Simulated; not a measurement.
MoRu: single run

The input file (plane waves):

```yaml
crystal:
  lattice:
    - [2.998751, 0.0, 0.0]
    - [0.0, 2.998751, 0.0]
    - [0.0, 0.0, 3.346288]
  atoms:
    - { symbol: Mo, position: [0.5, 0.5, 0.5] }
    - { symbol: Ru, position: [0.0, 0.0, 0.0] }
  symmetry: { tolerance: 0.0003 }
kpoints:
  mp_grid: { grid: [6, 6, 5], shift: [0, 0, 0] }
magnetization:
  noncollinear: true
  spin_orbit: true
scf:
  occupations: { method: methfessel_paxton, width: 0.0301 }
hamiltonian:
  pseudopotentials: { kind: paw_fr }
  xc: r2scan
basis:
  ecutwfc: "33.1 Ry"
output:
  forces: true
  stress: true
  eigenvalues: true
```

Run with:

```bash
dft run input.yaml --threads 1 --pin off --max-ram 2560MiB --backend cpu --events-out ev --progress --plain --runs-dir out
```

Origin of the cell: a known structure type with other elements, at an estimated volume, so it need not be a known compound.

Output (shortened):

```
Warning: basis.ecutwfc = 450.348442 eV is below the records' recommended 500 eV, and the density's cutoff is lower with it unless basis.ecutrho_ratio is high enough to keep the records' densi […]
Pseudopotentials: kind: paw_fr
Pseudopotential: Mo, paw_fr, valence charge 14, recommended cutoff 500 eV (meta_gga), Mo.paw#standard-fr
Pseudopotential: Ru, paw_fr, valence charge 16, recommended cutoff 500 eV (meta_gga), Ru.paw#standard-fr
Functional definition: r2SCAN
  exchange = r2scan_x(k0 = k0, k1 = k1, a1 = a1)
  correlation = r2scan_c
non-collinear run that drives no moment, with spin-orbit: no starting moment large enough to seed its density (crystal.atoms[].spin), no starting occupations that ask for one, no magnetisatio […]
Crystal: 2 atoms, lattice volume = 30.092 Å³
Basis set: ecut = 450.348442 eV, 659 PW (Γ), exchange–correlation on 96×96×96 points (64 copies of the dense FFT grid, shifted against one another)
Bands: 38, of which v1, the nominal top of the filled ones, is band 30 counted from 1 (29 counted from 0)
[… 10 lines left out …]
Initial density: superposition of atomic densities (chi_scale 0.1, normalization cell, long waves kept (reshape's long-wave potential 0.00 eV rms))
Functional: x = r2scan, c = r2scan; τ floored in thin density (d = 2e-4 eV/Å³)
SCF iter   1: F=—  HF=-10846.491398 eV  Δρ=1.05e-1  dr2=3.56e0  dr2_τ=3.37e-2  dr2_m=0.00e0 (ungated)  |M|=0.00e0 ∫|m|=0.00e0 μB
SCF iter   2: F=—  HF=-10845.577648 eV  S|Δr|=    0.00e0  Δρ=5.71e-2  dr2=9.27e-1  dr2_τ=2.97e-2  dr2_m=0.00e0 (ungated)  |M|=0.00e0 ∫|m|=0.00e0 μB  defer=72
SCF iter   3: F=—  HF=-10845.937509 eV  S|Δr|=    0.00e0  Δρ=8.19e-2  dr2=3.60e0  dr2_τ=8.65e-2  dr2_m=0.00e0 (ungated)  |M|=0.00e0 ∫|m|=0.00e0 μB  defer=72  recentre
SCF iter   4: F=—  HF=-10845.525566 eV  S|Δr|=    0.00e0  Δρ=1.68e-2  dr2=2.94e-2  dr2_τ=9.93e-4  dr2_m=0.00e0 (ungated)  |M|=0.00e0 ∫|m|=0.00e0 μB  defer=72
SCF iter   5: F=—  HF=-10845.538199 eV  S|Δr|=    0.00e0  Δρ=9.89e-3  dr2=2.86e-2  dr2_τ=7.52e-4  dr2_m=0.00e0 (ungated)  |M|=0.00e0 ∫|m|=0.00e0 μB  defer=74
SCF iter   6: F=—  HF=-10845.535551 eV  S|Δr|=    0.00e0  Δρ=2.53e-3  dr2=1.27e-3  dr2_τ=2.49e-5  dr2_m=0.00e0 (ungated)  |M|=0.00e0 ∫|m|=0.00e0 μB  defer=74
SCF iter   7: F=—  HF=-10845.535326 eV  S|Δr|=    0.00e0  Δρ=1.28e-3  dr2=4.92e-4  dr2_τ=8.00e-6  dr2_m=0.00e0 (ungated)  |M|=0.00e0 ∫|m|=0.00e0 μB  defer=74
SCF iter   8: F=—  HF=-10845.535330 eV  S|Δr|=    0.00e0  Δρ=8.02e-4  dr2=2.08e-4  dr2_τ=3.37e-6  dr2_m=0.00e0 (ungated)  |M|=0.00e0 ∫|m|=0.00e0 μB  defer=74
SCF iter   9: F=—  HF=-10845.535319 eV  S|Δr|=    0.00e0  Δρ=2.41e-4  dr2=2.08e-5  dr2_τ=8.67e-8  dr2_m=0.00e0 (ungated)  |M|=0.00e0 ∫|m|=0.00e0 μB  defer=74
SCF iter  10: F=—  HF=-10845.535314 eV  S|Δr|=    0.00e0  Δρ=6.60e-5  dr2=6.07e-7  dr2_τ=2.26e-8  dr2_m=0.00e0 (ungated)  |M|=0.00e0 ∫|m|=0.00e0 μB  defer=74
SCF iter  11: F=-10845.535314 eV  HF=-10845.535314 eV  S|Δr|=    0.00e0  Δρ=1.04e-5  dr2=1.46e-8  dr2_τ=1.67e-10  dr2_m=0.00e0 (ungated)  |M|=0.00e0 ∫|m|=0.00e0 μB
SCF 1 converged in 11 iterations: F = -10845.535314 eV  dr2 = 1.46e-8
SCF converged after 11 iterations
Stability not checked: this state was not tested for a lower state beside it, because cold or Methfessel-Paxton smearing, or corrected tetrahedra, fill the levels in a way that the test cannot read (fill_not_monotonic; […]
Magnetization: |M| = 0.0000 μB,  M = (+0.0000, +0.0000, +0.0000) μB
Absolute magnetization: 0.0000 μB (∫|m|)
  site 0: m = (+0.0000, +0.0000, +0.0000) μB, |m| = 0.0000 μB  (R = 1.11 Å)
  site 1: m = (+0.0000, +0.0000, +0.0000) μB, |m| = 0.0000 μB  (R = 1.11 Å)
Free energy (F): -10845.535314 eV
Harris-Foulkes:  -10845.535314 eV  (|F-HF|=5.55e-9)
Internal energy: -10845.534953 eV  (E = F + TS)
E sigma→0 (E₀):  -10845.535224 eV
Entropy (-TS):   -0.000361 eV (-0.180 meV/atom)
Fermi energy:    21.512677 eV
--- Per-component energies (eV) ---
  E_band       = -162.050148
  E_kinetic    = 952.142874
  E_local      = -2134.038507  (includes V_loc(G=0)·N_el)
  E_nonlocal   = 484.752477
  E_hartree    = 697.021996
  E_xc         = -361.817780
  E_vxc        = -521.928009  (∫ρ·V_xc dr)
  E_paw        = -6683.375063  (= ΣΔE_a)
  E_vpaw       = -372.799259  (= ΣTr[D̂ρ^β])
  E_aug_tail   = -0.000033  (compensation charges beyond the density's cutoff)
  E_vtau       = 35.774832  (kinetic-family band-sum trace: ∫τ·v_τ [+ j·A + Jᵃ·Aᵃ] dr)
  E_ewald      = -3799.688544
  E_core_change = -0.532373  (= ΣΔE_core)
  E_smearing   = -0.000361  (= −TS)
  Σ components = -10845.535314   (vs F -10845.535314, Δ=0.00e0)
--- Forces (eV/Å), atoms counted from 1 ---
  atom   1  Mo     0.000000     0.000000     0.000000
  atom   2  Ru    -0.000000     0.000000     0.000000
  max |Σ_I F_I| component: 0.0 eV/Å
--- Stress (GPa, compression-positive) ---
      -13.476711       0.000000       0.000000
        0.000000     -13.476711       0.000000
        0.000000       0.000000       9.432238
  P = ⅓ Tr σ = -5.8404 GPa (-58.404 kbar)
```

Caveats: no moments, though an odd count or open d shells may carry them; the cutoff lies below the datasets' advice; the k mesh is coarse if the cell is a metal.

It ran for 15 s on 1 thread of Arm Neoverse V2, with other jobs on the host, peak memory 0.49 GiB, from the program's own first density.
